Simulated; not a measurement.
# Energy ranking of TbN structures

Computed with DFT PBE, scalar-relativistic, plane waves, PAW, and for the lanthanide a 4f-in-core norm-conserving potential. Settings: cutoff 690 eV, Γ-centred meshes spaced at most about 0.3 Å⁻¹, and about 0.25 Å⁻¹ or finer for metals (2π included), Gaussian smearing. No spin polarisation.

The zero of energy is the elements' standard structures at the same level (N₂ as a molecule); no fitted shifts are applied.

All energies are static (0 K, no zero-point motion). Larger cells and other orderings weren't all tried, so the list isn't exhaustive. Kohn–Sham gaps at this level usually fall short of measured ones. The zero gap of Fm-3m may come from the functional, which often closes small gaps.

Invented guesses and database cells were relaxed alike, and ends that match in structure were merged. ΔE counts from the first row. Coordination counts N atoms around Tb (those within 1.25 times the shortest such distance or 1.15 times the sum of covalent radii, 1.27 where that leaves under three; a plus sign parts nearer from farther groups). The ends were matched against large subsets of the Crystallography Open Database and the Materials Project, so a missing match doesn't prove that a structure is unreported.

```json
{"#": "1", "reached from": "a Materials Project cell", "type and space group": "rock salt, Fm-3m (No. 225)", "atoms": "2", "Å³/atom": "15.0", "coordination": "Tb 6", "ΔE (meV/atom)": "0", "gap on mesh (eV)": "0.00", "in databases": "Materials Project, matches COD"}
{"#": "2", "reached from": "ZnO type (F-43m)", "type and space group": "zinc blende, F-43m (No. 216)", "atoms": "2", "Å³/atom": "18.5", "coordination": "Tb 4", "ΔE (meV/atom)": "207", "gap on mesh (eV)": "1.89", "in databases": "no match"}
{"#": "3", "reached from": "HoIr type (Pm-3m)", "type and space group": "caesium chloride, Pm-3m (No. 221)", "atoms": "2", "Å³/atom": "13.7", "coordination": "Tb 8", "ΔE (meV/atom)": "912", "gap on mesh (eV)": "0.00", "in databases": "no match"}
{"#": "4", "reached from": "random cell", "type and space group": "NaTl (B32), Fd-3m (No. 227)", "atoms": "4", "Å³/atom": "14.1", "coordination": "Tb 4+6", "ΔE (meV/atom)": "2702", "gap on mesh (eV)": "0.00", "in databases": "no match"}
```

The lowest: Space group Fm-3m (No. 225), cubic, a = 4.936 Å. Around Tb lie 6 N at 2.47 Å; N has 6 Tb at 2.47 Å. Its energy over the elements is −1.63 eV/atom. It is a structure that the Crystallography Open Database (COD) lists.

Space group Fm-3m (No. 225). a = 4.936 Å, b = 4.936 Å, c = 4.936 Å, α = 90.00°, β = 90.00°, γ = 90.00°
| atom | site | symmetry | x | y | z |
| --- | --- | --- | --- | --- | --- |
| Tb | 4a | m-3m | 0.0000 | 0.0000 | 0.0000 |
| N | 4b | m-3m | 0.5000 | 0.0000 | 0.0000 |

The second: Space group F-43m (No. 216), cubic, a = 5.294 Å. Around Tb lie 4 N at 2.29 Å; around N lie 4 Tb at 2.29 Å. Counting N atoms around Tb, the first has Tb 6 and the second has Tb 4. Shaken at random and relaxed again, row 2 came back. Cells without such a test can be saddle points. Some structure types and database cells were kept out of the candidates from the start, so a known form may be missing.

The lanthanide is trivalent by construction, without f bands, f moments or other valences. The reference runs of the other elements, and any phases without the lanthanide, used 420 eV, which shifts energies against them by under 10 meV/atom. The lanthanide's reference is the lowest of its hcp, dhcp and fcc cells.
